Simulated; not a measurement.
## Relaxing RuPtSe3

All numbers below come from an electronic-structure code, DFT PBE, scalar-relativistic, plane waves, PAW. Cutoff 420 eV, Γ-centred k mesh, Gaussian smearing, no spin polarisation in the final step.

The start puts RuPtSe3 on the cubic perovskite structure type (Pm-3m, No. 221), with Pt in place of Sr, Ru in place of Ti, Se in place of O, at a guessed volume.

```
CELL_PARAMETERS angstrom
4.65705 0.00000 0.00000
0.00000 4.65705 0.00000
0.00000 0.00000 4.65705
ATOMIC_POSITIONS crystal
Ru 0.50000 0.50000 0.50000
Pt 0.00000 0.00000 0.00000
Se 0.00000 0.50000 0.50000
Se 0.50000 0.00000 0.50000
Se 0.50000 0.50000 0.00000
```

Cell and atoms relax at zero pressure; the relaxation can't lower the symmetry of the start. After a coarse first stage the cell is made exact in the group found at 0.06 Å.

Formation energies are uncorrected and refer to the elements' standard structures at the same level.

(1) Which crystal results?

(2) What are its volume, energy, density and gap?

## Answers

(1) It keeps Pm-3m (No. 221). The result still has the cubic perovskite structure. Conventional cell: a = 4.787 Å. Ru is coordinated by 6 Se at 2.39 Å; Pt has 12 Se at 3.38 Å; around Se lie 2 Ru at 2.39 Å.

```
Ru Pt Se
1.0
     4.78663    0.00000    0.00000
     0.00000    4.78663    0.00000
     0.00000    0.00000    4.78663
Ru Pt Se
1 1 3
Direct
  0.50000 0.50000 0.50000
  0.00000 0.00000 0.00000
  0.00000 0.50000 0.50000
  0.50000 0.00000 0.50000
  0.50000 0.50000 0.00000
```

(2) The volume per atom is 21.93 Å³. The density is 8.07 g/cm³. The energy over the elements is 0.87 eV/atom and the gap on the 8×8×8 mesh is 0 eV (a metal).

The final run used a 8×8×8 mesh on its 5-atom cell and 0.10 eV smearing. For metals, differences of a few meV/atom aren't resolved. Spin–orbit coupling is left out. Symmetry constrained the relaxation, so the result can be a saddle point.

Cost: 3 runs of about 0.47 core-minutes in all, on Intel Xeon 6975P-C (Granite Rapids) (shared hosts).